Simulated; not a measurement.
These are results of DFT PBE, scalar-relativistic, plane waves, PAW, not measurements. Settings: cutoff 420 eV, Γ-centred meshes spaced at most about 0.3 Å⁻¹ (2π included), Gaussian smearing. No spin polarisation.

These are static total energies at zero pressure.

Compare these two cells of MgCd₃Te₄, each relaxed at this level.

A.

Space group P-43m (No. 215). a = 6.591 Å, b = 6.591 Å, c = 6.591 Å, α = 90.00°, β = 90.00°, γ = 90.00°
```
atom  site  symmetry       x       y       z
  Mg    1a      -43m  0.0000  0.0000  0.0000
  Cd    3c     -42.m  0.0000  0.5000  0.5000
  Te    4e       .3m  0.7527  0.7527  0.2473
```

B.

Space group P3m1 (No. 156). a = 4.661 Å, b = 4.661 Å, c = 15.238 Å, α = 90.00°, β = 90.00°, γ = 120.00°
| atom | site | symmetry | x | y | z |
| --- | --- | --- | --- | --- | --- |
| Mg | 1b | 3m. | 0.3333 | 0.6667 | 0.4973 |
| Cd | 1b | 3m. | 0.3333 | 0.6667 | 0.9989 |
| Cd | 1c | 3m. | 0.6667 | 0.3333 | 0.2514 |
| Cd | 1c | 3m. | 0.6667 | 0.3333 | 0.7472 |
| Te | 1b | 3m. | 0.3333 | 0.6667 | 0.1873 |
| Te | 1b | 3m. | 0.3333 | 0.6667 | 0.6829 |
| Te | 1c | 3m. | 0.6667 | 0.3333 | 0.4397 |
| Te | 1c | 3m. | 0.6667 | 0.3333 | 0.9354 |

Problem. Which form is favoured at zero pressure, and by what margin per atom?

Solution. They are level within the accuracy (2 meV/atom apart, with A the lower in these runs). A has Mg and Cd ordered on zinc blende sites, space group P-43m (No. 215), 35.8 Å³/atom and a gap of 1.00 eV on its mesh; B has Mg and Cd ordered on wurtzite sites, space group P3m1 (No. 156), 35.8 Å³/atom and a gap of 0.90 eV. Counting Te atoms around Cd and Mg (those within 1.25 times the shortest such distance or 1.15 times the sum of covalent radii, 1.27 where that leaves under three), A and B both have Mg 4, Cd 4. Both come from invented guesses. Shaken at random and relaxed again, A came back. Checks on A: no imaginary mode at Γ (other wave vectors untested).

These runs have no spin–orbit coupling, which can matter for Te. Kohn–Sham gaps at this level usually fall short of measured ones. The missing spin–orbit coupling can work the other way here. Cells without such a test can be saddle points.
